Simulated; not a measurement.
# CeO2: a self-trapped electron?

Level of theory: PBE+U (Ce 4.5 eV), collinear spin, scalar-relativistic; plane waves to 420 eV (PAW set soft_2), k-mesh 2×2×2.

The relaxed host crystal (Kohn–Sham gap 2.23 eV):

```
CELL_PARAMETERS angstrom
0.00000 2.73544 2.73544
2.73544 0.00000 2.73544
2.73544 2.73544 0.00000
ATOMIC_POSITIONS crystal
Ce 0.00000 0.00000 0.00000
O 0.25000 0.25000 0.25000
O 0.75000 0.75000 0.75000
```

One electron is added to a supercell of 24 atoms over a uniform background. One run starts the electron on one Ce atom with its shell distorted, the others start it spread over all Ce atoms.

| start | energy over the spread, relaxed state (eV) | moment on the Ce atom (μB) | largest moment elsewhere (μB) | mean distance to its nearest O (Å; 2.369 in the host) |
| --- | --- | --- | --- | --- |
| on one atom, shell distorted | -0.68 | 0.91 | 0.02 | 2.445 |
| spread, atoms relaxed | 0.00 | 0.14 | 0.14 | 2.369 |
| spread, atoms held | 0.00 | 0.14 | 0.14 | 2.369 |

The electron stays on the atom (moment 0.91 μB), and this state lies 0.68 eV below the spread one. So it traps itself at this level of theory. The spread state kept the symmetry of its start, and its atoms didn't move. The shell widens by 0.08 Å, as it does where an atom and its neighbours attract each other less.

Relaxed cell with the trapped carrier:

```
trapped
1.0
     0.0000    5.4709   -5.4709
     5.4709    5.4709    0.0000
     5.4709    0.0000   -5.4709
Ce O
8 16
Direct
  0.9993 0.0003 0.4999
  0.9994 0.5003 0.5000
  0.4993 0.0003 0.5000
  0.4993 0.5003 0.5000
  0.9994 0.0003 0.9999
  0.9994 0.5003 0.0000
  0.4994 0.0003 0.0000
  0.4993 0.5003 0.0000
  0.3755 0.3765 0.3722
  0.3858 0.8719 0.3710
  0.8709 0.3868 0.3710
  0.8703 0.8712 0.3702
  0.3755 0.3764 0.8755
  0.3762 0.8715 0.8760
  0.8705 0.3771 0.8760
  0.8703 0.8714 0.8878
  0.1283 0.1293 0.1124
  0.1285 0.6233 0.1238
  0.6223 0.1294 0.1240
  0.6232 0.6241 0.1243
  0.1284 0.1293 0.6296
  0.1276 0.6141 0.6289
  0.6131 0.1286 0.6289
  0.6231 0.6241 0.6280
```

Caveats: open f or d shells may hold a state above the lowest; the spread carrier fills a band of a small cell, which overstates trapping; the result hangs on the U chosen (Ce f shell); only this site and start were tried; a known weakness of the program can leave open 4f or 5f shells on a higher state.

Time and hardware: 7 of the runs behind this needed 1.1 to 49 s of wall time each (median 4.3 s), on 8 threads of Intel Xeon 6975P-C (Granite Rapids). For example: PBE+U cell relaxation (3 atoms), 2.4 s; PBE phonon run, 4.3 s; PBE+U single point (2 runs, 24 atoms), 3.5 to 6.7 s each; PBE+U relaxation (2 runs, 24 atoms), 6.9 to 49 s each. Launch command: `dft run input.yaml --threads 8 --pin off --max-ram 14336MiB --backend cpu --events-out ev --progress --plain --runs-dir out`. Each time covers all that its run computed. The machines were shared, so the times are rough. The program was a development build.
